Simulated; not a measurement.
Theory: DFT PBE, scalar-relativistic, plane waves, PAW. Settings: cutoff 420 eV, Γ-centred meshes spaced at most about 0.3 Å⁻¹, and about 0.25 Å⁻¹ or finer for metals (2π included), Gaussian smearing. No spin polarisation.

Temperature and zero-point effects are left out.

**Question.** Which of these relaxed structures of In3Se2 is the lowest in energy?
A.

```xyz
10
Lattice="4.3078 0.0000 0.0000 -2.1539 3.7307 0.0000 0.0000 0.0000 19.7446" Properties=species:S:1:pos:R:3 pbc="T T T"
In    0.0000    2.4871   16.3697
In    2.1539    1.2436    6.4973
In    2.1539    1.2436    3.3750
In    0.0000    2.4871   13.2473
In    0.0000    0.0000    0.0000
In    0.0000    0.0000    9.8723
Se    2.1539    1.2436   17.7850
Se    0.0000    2.4871    7.9126
Se    2.1539    1.2436   11.8320
Se    0.0000    2.4871    1.9597
```

B.

```xyz
5
Lattice="-2.7777 2.7777 4.7583 2.7777 -2.7777 4.7583 2.7777 2.7777 -4.7583" Properties=species:S:1:pos:R:3 pbc="T T T"
In    0.0000    0.0000    0.0000
In    0.0000    0.0000    3.1658
In    0.0000    0.0000    6.3509
Se    0.0000    2.7777    0.0000
Se    2.7777    0.0000    0.0000
```

C.

```xyz
10
Lattice="3.8927 2.2474 6.2594 -3.8927 2.2474 6.2594 0.0000 -4.4949 6.2594" Properties=species:S:1:pos:R:3 pbc="T T T"
In   -1.7173   -2.2474    7.8242
In    2.8050   -0.3635    7.8242
In   -1.0877    2.6110    7.8242
In    1.7173    2.2474   10.9539
In   -2.8050    0.3635   10.9539
In    1.0877   -2.6110   10.9539
Se    0.0000    0.0000   16.3100
Se    0.0000    0.0000   11.8572
Se    0.0000    0.0000    2.4681
Se    0.0000    0.0000    6.9209
```

D.

```xyz
5
Lattice="2.0839 1.2031 9.3083 -2.0839 1.2031 9.3083 0.0000 -2.4063 9.3083" Properties=species:S:1:pos:R:3 pbc="T T T"
In    0.0000    0.0000   22.1771
In    0.0000    0.0000    5.7479
In    0.0000    0.0000    0.0000
Se    0.0000    0.0000   11.3288
Se    0.0000    0.0000   16.5961
```

**Answer.** D. The next of these, A, lies 77 meV/atom higher. Forms: D anti-tetradymite type, R-3m; A P6_3/mmc; B I4/mmm; C anti-corundum type, R-3c. Counting Se atoms around In (those within 1.25 times the shortest such distance or 1.15 times the sum of covalent radii, 1.27 where that leaves under three; the shortest distance is added where it exceeds 1.18 times the sum of covalent radii; a slash parts the counts of unlike sites): D has In 3/6 from 3.1 Å; A has In 3/6 from 3.2 Å; B has In 4/4 from 3.2 Å; C has In 4. All come from invented guesses.

In R-3m, I4/mmm an odd number of electrons in the primitive cell allows no gap without spin; a larger cell or a magnetic state could open one. Cells relaxed within their symmetry can be saddle points. Some types were kept out of the candidates beforehand, so the set may lack a known form.
